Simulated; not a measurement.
This guess for TaO₂ is about to be relaxed.

```
Ta O
1.0
     1.48050    0.85477    4.67532
    -1.48050    0.85477    4.67532
     0.00000   -1.70953    4.67532
Ta O
1 2
Direct
  0.50000 0.50000 0.50000
  0.74638 0.74638 0.74638
  0.25362 0.25362 0.25362
```

Method: DFT PBE+D3(BJ), scalar-relativistic, plane waves, PAW. Cutoff 420 eV, Gaussian smearing, Γ-centred meshes. Cell and atoms relax first on a coarse mesh and then on a finer one. In between, the cell is made exact in the group found at 0.06 Å. In metals the finer mesh still leaves noise of several meV/atom or more. The steps can't lower the symmetry of their start. No spin polarisation.

A guess keeps its type if space group and coordination stay and the shape of the cell changes little (axis ratios within about 15 %, angles within 6°); the volume may change.

Task: Will the relaxed cell still be of the starting type?

Result: It keeps its type. The symmetry stays R-3m (No. 166). The end has the cadmium chloride type. The volume per atom grows by 5.2 %, from 11.8 to 12.4 Å³. The shortest distance goes from 2.10 Å (Ta–O) to 2.08 Å (Ta–O). The ratio c/a of the conventional cell changes by a factor of 0.98. Counting neighbours within 15 % of an atom's shortest distance, the start has O 3, Ta 6 and the end O 3, Ta 6.

The last run used an 18×18×18 mesh for its 3-atom cell and Gaussian smearing of 0.10 eV. These runs have no spin–orbit coupling, which can matter for Ta. An odd number of electrons in the primitive cell allows no gap without spin; a larger cell or a magnetic state could open one. The cell is a metal run without spin; a magnetic state may lie lower. Symmetry constrained the relaxation, so the result can be a saddle point.

Wall time of the runs with 3 atoms in the input, where recorded: PBE+D3(BJ) single point, 2.3 s; PBE+D3(BJ) cell relaxation (2 runs), 16 s to 5.6 min each. They ran on one thread of Arm Neoverse N1. Launch command: `dft run input.yaml --threads 1 --pin off --max-ram 2048MiB --backend cpu --events-out ev --progress --plain --runs-dir out`. This isn't a like-for-like benchmark. The hosts were shared, and the program was a development build.
